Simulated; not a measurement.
input.yaml

```yaml
crystal:
  lattice:
    - [0.0, 2.3731895359, 2.3731895359]
    - [2.3731895359, 0.0, 2.3731895359]
    - [2.3731895359, 2.3731895359, 0.0]
  atoms:
    - { symbol: Sc, position: [0.0, 0.0, 0.0] }
hamiltonian:
  xc: pbe
  pseudopotentials:
    kind: paw
    paw:
      Sc: "pseudopotentials/Sc.paw"
basis:
  ecutwfc: 420
  fft_grid_basis: typed
kpoints:
  mp_grid: { grid: [13, 13, 13], shift: [0, 0, 0] }
magnetization:
  spin_polarized: false
scf:
  occupations: { method: fermi_dirac, width: 0.1 }
  lower_state_search: "off"
output:
  stress: true
  write_density: true
  write_potential: true
  elf: true
  volumetric_format: npy
```

Terminal output

```
Engine: dft, x86_64-unknown-linux-gnu
Pseudopotentials: kind: paw
Pseudopotential: Sc, paw, valence charge 11, recommended cutoff 420 eV (normal) 
Functional definition: PBE
  parameter kappa = 0.804
  parameter beta = 0.06672455060314922
  exchange = pbe_x(kappa = kappa, mu = beta*pi^2/3)
  correlation = pbe_c(beta = beta)
Crystal: 1 atoms, lattice volume = 26.732 Å³
Basis set: ecut = 420 eV, 531 PW (Γ)
Bands: 10, of which v1, the nominal top of the filled ones, is band 6 counted from 1 (5 counted from 0)
Symmetry: 48 space group operations
Space group: Fm-3m (ITA 225), of the structure as read, at distance tolerance 3.0e-5 Å
k-points: 84 of 2197
Non-local potential: Sc, projectors of the file, l = 0: 3, l = 1: 2, l = 2: 3, l = 3: 1
PAW form: soft (Blöchl's): semilocal exchange-correlation on the pseudo side does not see the compensation charge
PAW one-centre angular grid: Sc, 590 points (default); XC on 64 Gauss nodes
Initial density: superposition of atomic densities (neutral atoms: chi_scale 0, normalization atom), corrected by the library's trained network
Initial wavefunctions: pseudopotential atomic-orbital guess
Functional: x = pbe(κ = 0.804, μ = 0.2195149727645171), c = pbe(β = 0.06672455060314922)
SCF iter   1: F=—  HF=-2135.771122 eV  |F-HF|=—  |Δ(HF+E_count)|=         —  Δρ=1.15e-3  dr2=7.28e-5  ethr=1.77e-3  ⟨swp⟩=4.1  Hψ=4254  notcnv=0
SCF iter   2: F=—  HF=-2135.770826 eV  |F-HF|=—  |Δ(HF+E_count)|=   2.96e-4  Δρ=7.07e-4  dr2=3.72e-5  ethr=6.62e-7  ⟨swp⟩=2.0  Hψ=1877  notcnv=0
SCF iter   3: F=—  HF=-2135.770869 eV  |F-HF|=—  |Δ(HF+E_count)|=   4.32e-5  Δρ=3.21e-4  dr2=3.42e-5  ethr=3.38e-7  ⟨swp⟩=2.0  Hψ=1262  notcnv=0
SCF iter   4: F=—  HF=-2135.770858 eV  |F-HF|=—  |Δ(HF+E_count)|=   1.16e-5  Δρ=6.59e-5  dr2=1.26e-6  ethr=3.11e-7  ⟨swp⟩=2.6  Hψ=1398  notcnv=0
iter 5 did not close the SCF: its close was put off for the readings that it lacked (scf_convergence_deferred on its scf_iter line)
SCF iter   5: F=-2135.770858 eV  HF=-2135.770857 eV  |F-HF|=2.35e-8  |Δ(HF+E_count)|=   3.08e-7  Δρ=1.32e-5  dr2=1.77e-8  ethr=1.14e-8  ⟨swp⟩=2.3  Hψ=1200  notcnv=0
SCF iter   6: F=-2135.770858 eV  HF=-2135.770858 eV  |F-HF|=3.01e-10  |Δ(HF+E_count)|=   2.66e-8  Δρ=1.16e-6  dr2=4.58e-10  ethr=1.61e-10  ⟨swp⟩=4.0  Hψ=3780  notcnv=0
SCF 1 converged in 6 iterations: F = -2135.770858 eV  dr2 = 4.58e-10
SCF converged after 6 iterations
Free energy (F): -2135.770858 eV
Harris-Foulkes:  -2135.770858 eV  (|F-HF|=3.01e-10)
Internal energy: -2135.701245 eV  (E = F + TS)
E sigma→0 (E₀):  -2135.736051 eV
Entropy (-TS):   -0.069612 eV (-69.612 meV/atom)
Fermi energy:    8.419135 eV
--- Per-component energies (eV) ---
  E_band       = -179.892111
  E_kinetic    = 259.037533
  E_local      = -876.666629  (includes V_loc(G=0)·N_el)
  E_nonlocal   = 83.011288
  E_hartree    = 299.296020
  E_xc         = -103.517562
  E_vxc        = -128.048610  (∫ρ·V_xc dr)
  E_paw        = -955.329139  (= ΣΔE_a)
  E_vpaw       = -115.818415  (= ΣTr[D̂ρ^β])
  E_aug_tail   = 0.000008  (compensation charges beyond the density's cutoff)
  E_ewald      = -841.532764
  E_smearing   = -0.069612  (= −TS)
  E_closure    = 0.000000  (closes the sum)
  Σ components = -2135.770858   (vs F -2135.770858, Δ=0.00e0)
--- Stress (GPa, compression-positive) ---
       -3.446716      -0.000000       0.000000
        0.000000      -3.446716       0.000000
       -0.000000      -0.000000      -3.446716
  P = ⅓ Tr σ = -3.4467 GPa (-34.467 kbar)
--- Band table (eV; the first three rows and the last of 84) ---
  k-point 0: bands = ["-41.2394", "-19.6902", "-19.6902", "-19.6902", "3.3964", "9.8832", "9.8832", "9.8832", "11.1153", "11.1153"]
  k-point 1: bands = ["-41.2371", "-19.7076", "-19.6925", "-19.6925", "3.5353", "9.7842", "9.9326", "9.9326", "11.0821", "11.0821"]
  k-point 2: bands = ["-41.2306", "-19.7555", "-19.6988", "-19.6988", "3.9400", "9.5261", "10.0399", "10.0399", "11.0333", "11.0333"]
  k-point 83: bands = ["-41.1851", "-19.8959", "-19.8710", "-19.7960", "7.8353", "8.5019", "8.6644", "10.7296", "12.0518", "14.1134"]
```

Command:

```sh
dft run input.yaml --threads 1 --pin off --max-ram 3584MiB --backend cpu --events-out ev --progress --plain --runs-dir out
```

On 1 thread of Intel(R) Xeon(R) Platinum 8259CL CPU @ 2.50GHz (Skylake/Cascade Lake) (shared host) this took about 3.5 s of wall time and 3.1 s of CPU time.
